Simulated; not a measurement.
**VAs under changes of volume**

One of the cells (14.441 Å³/atom); the others are scaled copies at fixed shape and fractional positions:

```
V As
1.0
     3.06811    0.00000    0.00000
     0.00000    3.06811    0.00000
     0.00000    0.00000    3.06811
V As
1 1
Direct
  0.00000 0.00000 0.00000
  0.50000 0.50000 0.50000
```

The cell was built by a generator and needn't be a form met in nature.

| Item | Value |
| --- | --- |
| Program | unnamed code |
| Functional | PBE |
| Potentials or basis | all-electron LAPW, scalar-relativistic |
| Cutoff | 270 eV (chosen from the basis error) |
| Basis error allowed | 0.0005 eV/atom |
| k mesh | 9 × 9 × 9 |
| Occupations | fermi-dirac, width 0.05 eV |
| Spin | collinear spin, ferromagnetic start |
| Starting moments | [2.0, 0.0] μB |

```tsv
volume (Å³/atom)	energy over the lowest point (meV/atom)	pressure (GPa)
13.574	27.27	10.7
13.863	11.63	6.8
14.152	2.77	3.2
14.441	0.00	0.0
14.729	2.68	-2.9
15.018	?	?
15.307	22.20	-7.7
```

What does the run at 15.018 Å³/atom give?

Energy over the lowest point 10.26 meV/atom; pressure -5.4 GPa.

Worked out: A Birch-Murnaghan fit of order 3 (a polynomial in V^(-2/3)) to the other rows has its minimum at 14.44 Å³/atom with B0 = V·E''(V) = 151 GPa and B' = 4.4. It gives 10.24 meV/atom at 15.018 Å³/atom, against the run's 10.26, and -dE/dV = -5.5 GPa, against -5.4.

Energies are extrapolated to zero smearing.

Caveats: the starting moments weren't kept.

Run times: 7 timed runs behind this (PBE single point; inputs of 2 atoms) took 27 to 33 s of wall time each (median 28 s), on 2 threads of Arm Neoverse N1. Launch command: `dft run input.yaml --threads 2 --pin off --max-ram 6144MiB --backend cpu --events-out ev --progress --plain --runs-dir out`. The hosts were shared, and the program was a development build.
